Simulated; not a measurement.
Computed with an electronic-structure code, DFT PBE, scalar-relativistic, plane waves, PAW. Settings: cutoff 420 eV, Γ-centred meshes spaced at most about 0.3 Å⁻¹ (2π included), Gaussian smearing. No spin polarisation.

Temperature and zero-point effects are left out.

**Question.** Order these relaxed structures of BeCd3Te4 by energy, lowest first, with the energy over the lowest of them.
A.

```
CELL_PARAMETERS angstrom
4.47194 0.00000 0.00000
0.00000 9.00515 0.00000
0.00000 0.00000 6.42787
ATOMIC_POSITIONS crystal
Be 0.50000 0.50000 0.50838
Cd 0.00000 0.27101 0.00159
Cd 0.50000 0.00000 0.49825
Cd 0.00000 0.72899 0.00159
Te 0.50000 0.27566 0.72729
Te 0.00000 0.00000 0.22834
Te 0.50000 0.72433 0.72729
Te 0.00000 0.50000 0.30728
```

B.

```
CELL_PARAMETERS angstrom
4.49395 0.00000 0.00000
-2.24698 3.89188 0.00000
0.00000 0.00000 14.98889
ATOMIC_POSITIONS crystal
Be 0.00000 0.00000 0.99709
Cd 0.66667 0.33333 0.23321
Cd 0.66667 0.33333 0.75962
Cd 0.00000 0.00000 0.49671
Te 0.66667 0.33333 0.04316
Te 0.66667 0.33333 0.57063
Te 0.00000 0.00000 0.30757
Te 0.00000 0.00000 0.83381
```

**Answer.** A (0 meV/atom), B (44 meV/atom). Forms: A Pmm2; B P3m1. Counting Te atoms around Be and Cd (those within 1.25 times the shortest such distance or 1.15 times the sum of covalent radii; a plus sign parts nearer from farther groups): A has Be 4, Cd 4; B has Be 1+3, Cd 4. Both come from invented guesses. The lowest form computed isn't among them: it has Be and Cd ordered on wurtzite sites, space group Pmn2_1 (No. 31), 32.2 Å³/atom and lies 17 meV/atom below the best shown.

Spin–orbit coupling, which can matter for Te, is left out. Cells relaxed within their symmetry can be saddle points. Some structure types and database cells were kept out of the candidates from the start, so a known form may be missing.
